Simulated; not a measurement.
The calculation used DFT PBE, scalar-relativistic, plane waves, PAW. Several structures of ScAl₃N₃ from a search were relaxed, and the powder pattern of one of them was computed from 10° to 70° in 2θ (λ = 1.5406 Å).

Cu Kα1 powder pattern (kinematic, no thermal factors).
```csv
2θ (°),relative intensity
22.34,11
23.32,13
36.95,77
39.81,9
41.55,100
45.60,36
47.67,4
48.18,3
58.90,5
60.21,29
63.38,47
65.05,1
```

Question: Which structure gives it?
A.

Space group I4mm (No. 107). a = 4.344 Å, b = 4.344 Å, c = 7.952 Å, α = 90.00°, β = 90.00°, γ = 90.00°
```json
{"atom": "Sc", "site": "2a", "symmetry": "4mm", "x": "0.5000", "y": "0.5000", "z": "0.1986"}
{"atom": "Al", "site": "4b", "symmetry": "2mm.", "x": "0.0000", "y": "0.5000", "z": "0.4606"}
{"atom": "Al", "site": "2a", "symmetry": "4mm", "x": "0.0000", "y": "0.0000", "z": "0.2188"}
{"atom": "N", "site": "2a", "symmetry": "4mm", "x": "0.5000", "y": "0.5000", "z": "0.4757"}
{"atom": "N", "site": "4b", "symmetry": "2mm.", "x": "0.0000", "y": "0.5000", "z": "0.2127"}
```

B.

Space group P1 (No. 1). a = 4.439 Å, b = 4.668 Å, c = 5.378 Å, α = 65.00°, β = 66.26°, γ = 88.25°
```
atom  site  symmetry       x       y       z
  Sc    1a         1  0.1470  0.4102  0.5908
  Al    1a         1  0.3767  0.1393  0.1216
  Al    1a         1  0.6078  0.8945  0.6078
  Al    1a         1  0.8756  0.6771  0.0982
   N    1a         1  0.7345  0.0304  0.8460
   N    1a         1  0.9906  0.8087  0.3444
   N    1a         1  0.2534  0.5253  0.8912
```

C.

Space group R3m:H (No. 160). a = 8.500 Å, b = 8.500 Å, c = 5.191 Å, α = 90.00°, β = 90.00°, γ = 120.00°
```tsv
atom	site	symmetry	x	y	z
Sc	3a	3m	0.0000	0.0000	0.7530
Al	9b	.m	0.7730	0.5459	0.6204
N	9b	.m	0.8883	0.7765	0.4916
```

Answer: A. Its strongest line, at 2θ = 41.55°, has d = λ/(2 sin θ) = 2.172 Å and is the (2 0 0) reflection of the conventional I4mm cell with a = 4.344 Å, c = 7.952 Å. The others have their strongest lines at 29.7° (R3m); 33.5° (P1). In energy it lies 105 meV/atom above the lowest of those shown.

These are computed cells and needn't be stable.

Time and hardware: 3 of the runs behind this (PBE cell relaxation; inputs of 7 atoms) needed 55 s to 5.5 min of wall time each, on one thread of Arm Neoverse V1. Launch command: `dft run input.yaml --threads 1 --pin off --max-ram 2560MiB --backend cpu --events-out ev --progress --plain --runs-dir out`. The hosts were shared, so the times are rough. The program was a development build.
